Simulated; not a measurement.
Wanted: the native input for a run.

```yaml
Task: single point
Functional: r2SCAN50
Potentials_or_basis: built-in PAW
Cutoff: "500 eV (not typed: the program's choice for these potentials)"
k_mesh: 4 × 4 × 4
Occupations: fermi-dirac, width 0.05 eV
Spin: no spin polarisation
```

The system is TiMo.

```
CELL_PARAMETERS angstrom
3.16491 0.00000 0.00000
0.00000 3.16491 0.00000
0.00000 0.00000 3.16491
ATOMIC_POSITIONS crystal
Ti 0.50000 0.50000 0.50000
Mo 0.00000 0.00000 0.00000
```

The cell was built by a generator and needn't be a form met in nature.

These files were run (other wordings do the same):

input

```
crystal:
  lattice:
    - [3.16491, 0.0, 0.0]
    - [0.0, 3.16491, 0.0]
    - [0.0, 0.0, 3.16491]
  atoms:
    - { symbol: Ti, position: [0.5, 0.5, 0.5] }
    - { symbol: Mo, position: [0.0, 0.0, 0.0] }
hamiltonian:
  xc: r2scan50
  pseudopotentials: { kind: paw }
kpoints:
  mp_grid: { grid: [4, 4, 4] }
scf:
  occupations: { method: fermi_dirac, width: 0.05 }
output:
  forces: true
  stress: true
  eigenvalues: true
```

Results of the run:

```json
{
  "Pressure": "-10.5 GPa",
  "Band gap on the k mesh": "none (metal or under the smearing width)"
}
```

Caveat: the k mesh is coarse (spacing up to 0.50 Å⁻¹), so the values aren't converged, least of all with exact exchange; the PAW data sets come from PBE, with cores solved anew for the run's functional, which leaves a small shift of forces and pressure; the thresholds are loose for stress.

It took 16 s on 1 × NVIDIA H100 80GB HBM3 with 2 threads of AMD EPYC 7R13 Processor (Zen 3), with other jobs on the host, peak memory 1.6 GiB.
